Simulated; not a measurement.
An input:

```yaml
crystal:
  lattice:
    - [4.6218325349, 0.0, 0.0]
    - [0.0, 4.6218325349, 0.0]
    - [0.0, 0.0, 4.6218325349]
  atoms:
    - { symbol: Rb, position: [0.0, 0.0, 0.0] }
hamiltonian:
  xc: r2scan0
  pseudopotentials:
    kind: paw
    paw:
      Rb: "pseudopotentials/Rb.paw"
basis:
  ecutwfc: 500
  fft_grid_basis: typed
kpoints:
  mp_grid: { grid: [4, 4, 4], shift: [0, 0, 0] }
magnetization:
  spin_polarized: false
scf:
  occupations: { method: fermi_dirac, width: 0.1 }
```

and its output:

```
Engine: dft, aarch64-unknown-linux-gnu
Pseudopotentials: kind: paw
Pseudopotential: Rb, paw, valence charge 9, recommended cutoff 500 eV (meta_gga) 
Functional definition: r2SCAN0
  parameter a = 0.25
  parameter k0 = 0.174
  parameter k1 = 0.065
  parameter a1 = 4.9479
  exchange = (1 - a)*r2scan_x(k0 = k0, k1 = k1, a1 = a1) + a*exact_x
  correlation = r2scan_c
Crystal: 1 atoms, lattice volume = 98.729 Å³
Basis set: ecut = 500 eV, 2517 PW (Γ), exchange–correlation on 144×144×144 points (64 copies of the dense FFT grid, shifted against one another)
Bands: 9, of which v1, the nominal top of the filled ones, is band 5 counted from 1 (4 counted from 0)
Symmetry: 48 space group operations
Space group: Pm-3m (ITA 221), of the structure as read, at distance tolerance 4.6e-5 Å
k-points: 10 of 64
Non-local potential: Rb, projectors of the file, l = 0: 3, l = 1: 2, l = 2: 2
PAW form: soft (Blöchl's): semilocal exchange-correlation on the pseudo side does not see the compensation charge
PAW frozen core: Rb, regenerated for the run's functional, and the local potential with it (the file was generated under x = pbe(κ = 0.804, μ = 0.2195149727645171), c = pbe(β = 0.06672455060314922))
PAW one-centre angular grid: Rb, 302 points (default); XC on 160 Gauss nodes
Initial density: superposition of atomic densities (neutral atoms: chi_scale 0, normalization atom), corrected by the library's trained network
Initial wavefunctions: pseudopotential atomic-orbital guess
Functional: x = r2scan, c = r2scan; τ floored in thin density (d = 2e-4 eV/Å³), warm-up for x = 0.75 r2scan + 0.25 exact, c = r2scan; τ floored in thin density (d = 2e-4 eV/Å³)
SCF iter   1: F=—  HF=-3277.913354 eV  |F-HF|=—  |Δ(HF+E_count)|=         —  Δρ=2.61e-3  dr2=3.48e-3  dr2_τ=7.62e-4  ethr=1.77e-3  ⟨swp⟩=11.0  Hψ=556  notcnv=0
SCF iter   2: F=—  HF=-3277.916622 eV  |F-HF|=—  |Δ(HF+E_count)|=   3.27e-3  Δρ=1.60e-3  dr2=1.69e-3  dr2_τ=6.93e-5  ethr=3.87e-5  ⟨swp⟩=3.2  Hψ=220  notcnv=0  defer=1
iter 3 solved again at ethr=1.37e-6 eV; its pass at ethr=1.88e-5 eV (dr2=1.23e-4 eV) is discarded
SCF iter   3: F=—  HF=-3277.918936 eV  |F-HF|=—  |Δ(HF+E_count)|=   2.31e-3  Δρ=3.82e-4  dr2=1.25e-4  dr2_τ=3.56e-5  ethr=1.37e-6  ⟨swp⟩=2.3  Hψ=367  notcnv=0  defer=1
SCF iter   4: F=—  HF=-3277.918959 eV  |F-HF|=—  |Δ(HF+E_count)|=   2.26e-5  Δρ=2.74e-4  dr2=5.00e-5  dr2_τ=3.86e-5  ethr=1.37e-6  ⟨swp⟩=3.2  Hψ=206  notcnv=0  defer=1
SCF iter   5: F=—  HF=-3277.918926 eV  |F-HF|=—  |Δ(HF+E_count)|=   3.27e-5  Δρ=6.66e-5  dr2=2.71e-6  dr2_τ=1.55e-6  ethr=5.56e-7  ⟨swp⟩=2.7  Hψ=151  notcnv=0  defer=1
SCF iter   6: F=—  HF=-3277.918926 eV  |F-HF|=—  |Δ(HF+E_count)|=   5.82e-7  Δρ=4.89e-6  dr2=2.26e-8  dr2_τ=8.42e-9  ethr=3.01e-8  ⟨swp⟩=3.0  Hψ=182  notcnv=0
SCF iter   7: F=—  HF=-3277.918926 eV  |F-HF|=—  |Δ(HF+E_count)|=   2.30e-8  Δρ=8.79e-7  dr2=1.22e-9  dr2_τ=6.13e-11  ethr=2.51e-10  ⟨swp⟩=3.9  Hψ=202  notcnv=0
SCF iter   8: F=-3277.918926 eV  HF=-3277.918926 eV  |F-HF|=3.23e-11  |Δ(HF+E_count)|=  3.33e-10  Δρ=1.82e-7  dr2=2.38e-11  dr2_τ=2.82e-12  ethr=1.35e-11  ⟨swp⟩=3.5  Hψ=179  notcnv=0
SCF 1 converged in 8 iterations: F = -3277.918926 eV  dr2 = 2.38e-11
Initial density: handed on by an earlier stage of this run
Initial wavefunctions: those handed on with the density
Functional: x = 0.75 r2scan + 0.25 exact, c = r2scan; τ floored in thin density (d = 2e-4 eV/Å³)
Frozen-core exchange: fock
iter 1 solved again at ethr=1.20e-6 eV; its pass at ethr=1.00e-1 eV (dr2=1.08e-4 eV) is discarded
SCF iter   1: F=—  HF=-3277.651252 eV  |F-HF|=—  |Δ(HF+E_count)|=         —  Δρ=3.40e-4  dr2=3.43e-4  dr2_τ=7.79e-5  ethr=1.20e-6  ⟨swp⟩=6.8  Hψ=579  notcnv=0
SCF iter   2: F=—  HF=-3277.651107 eV  |F-HF|=—  |Δ(HF+E_count)|=   1.44e-4  Δρ=1.62e-4  dr2=2.55e-4  dr2_τ=2.90e-6  ethr=1.07e-6  ⟨swp⟩=2.8  Hψ=149  notcnv=0
SCF iter   3: F=—  HF=-3277.652501 eV  |F-HF|=—  |Δ(HF+E_count)|=   1.39e-3  Δρ=3.46e-5  dr2=7.49e-6  dr2_τ=7.24e-8  ethr=1.67e-7  ⟨swp⟩=3.9  Hψ=195  notcnv=0  defer=2
SCF iter   4: F=—  HF=-3277.652496 eV  |F-HF|=—  |Δ(HF+E_count)|=   5.74e-6  Δρ=8.55e-6  dr2=4.06e-6  dr2_τ=5.74e-9  ethr=3.78e-8  ⟨swp⟩=3.5  Hψ=196  notcnv=0
SCF iter   5: F=-3277.652519 eV  HF=-3277.652519 eV  |F-HF|=9.14e-9  |Δ(HF+E_count)|=   2.37e-5  Δρ=3.52e-6  dr2=4.49e-8  dr2_τ=1.26e-9  ethr=4.02e-10  ⟨swp⟩=5.0  Hψ=300  notcnv=0  defer=2
SCF 2 converged in 5 iterations: F = -3277.652519 eV  dr2 = 4.49e-8
hybrid outer 1: dexx = +1.600e-3 eV, tail = 7.77e-7 eV
Frozen-core exchange: fock
SCF iter   1: F=—  HF=-3277.652527 eV  |F-HF|=—  |Δ(HF+E_count)|=         —  Δρ=1.16e-5  dr2=4.16e-7  dr2_τ=4.45e-8  ethr=4.31e-8  ⟨swp⟩=4.3  Hψ=275  notcnv=0
SCF iter   2: F=—  HF=-3277.652527 eV  |F-HF|=—  |Δ(HF+E_count)|=   6.38e-9  Δρ=3.68e-6  dr2=3.76e-7  dr2_τ=5.39e-10  ethr=5.04e-10  ⟨swp⟩=2.9  Hψ=157  notcnv=0
SCF iter   3: F=-3277.652535 eV  HF=-3277.652535 eV  |F-HF|=9.66e-9  |Δ(HF+E_count)|=   8.56e-6  Δρ=3.08e-6  dr2=1.10e-8  dr2_τ=9.22e-10  ethr=7.22e-11  ⟨swp⟩=4.3  Hψ=223  notcnv=0  defer=2
SCF 3 converged in 3 iterations: F = -3277.652535 eV  dr2 = 1.10e-8
hybrid outer 2: dexx = +2.295e-8 eV, tail = 2.66e-8 eV, Δε = 9.98e-4 eV (about 1.70e-4 eV left of the loop's levels)
hybrid SCF converged: 2 outer / 8 inner (+8 warm-up), last move |dexx| = 2.29e-8 eV, tail = 2.66e-8 eV
Stability not checked: this state was not tested for a lower state beside it, because the functional holds exact exchange (a hybrid, or Hartree-Fock), whose exchange loop this test does not read (fock_operator; see scf.lower_state_search)
Free energy (F): -3277.652535 eV
Frozen-core exchange: fock
Harris-Foulkes:  -3277.652535 eV  (|F-HF|=9.66e-9)
Internal energy: -3277.643485 eV  (E = F + TS)
E sigma→0 (E₀):  -3277.648010 eV
Entropy (-TS):   -0.009050 eV (-9.050 meV/atom)
Fermi energy:    1.938250 eV
--- Per-component energies (eV) ---
  E_band       = -143.932013
  E_kinetic    = 190.958094
  E_local      = -735.587876  (includes V_loc(G=0)·N_el)
  E_nonlocal   = 172.335986
  E_hartree    = 210.487281
  E_xc         = -95.213606
  E_vxc        = -112.949594  (∫ρ·V_xc dr)
  E_exx        = -22.989072  (= α·E_x^exact, valence–valence)
  E_paw        = -2639.179678  (= ΣΔE_a)
  E_vpaw       = -39.064049  (= ΣTr[D̂ρ^β])
  E_aug_tail   = -0.000000  (compensation charges beyond the density's cutoff)
  E_vtau       = 5.380979  (kinetic-family band-sum trace: ∫τ·v_τ [+ j·A + Jᵃ·Aᵃ] dr)
  E_ewald      = -358.011923
  E_core_change = -0.442692  (= ΣΔE_core)
  E_smearing   = -0.009050  (= −TS)
  E_closure    = -0.000000  (closes the sum)
  Σ components = -3277.652535   (vs F -3277.652535, Δ=0.00e0)
--- Band table (eV; the first three rows and the last of 10) ---
  k-point 0: bands = ["-31.1916", "-13.6426", "-13.6426", "-13.6426", "-1.0203", "4.9234", "4.9234"]
  k-point 1: bands = ["-31.1892", "-13.7049", "-13.6372", "-13.6372", "-0.3186", "4.1503", "5.2113"]
  k-point 2: bands = ["-31.1868", "-13.7658", "-13.6314", "-13.6314", "1.5240", "1.8783", "5.6103"]
  k-point 9: bands = ["-31.1778", "-13.7316", "-13.7316", "-13.7316", "4.2224", "4.2224", "4.2224"]
  guard bands above this table: 2 of the run's 9 bands. The solve was not asked for them (output.publish_guard_bands: true or output.eigenvalues: true publishes all)
```

Command:

```sh
dft run input.yaml --threads 4 --pin off --max-ram 8192MiB --backend cpu --events-out ev --progress --plain --runs-dir out
```

On 4 threads of Arm Neoverse V1 (shared host) this took about 6.5 s of wall time and 21 s of CPU time, with 1.4 GiB at the peak.
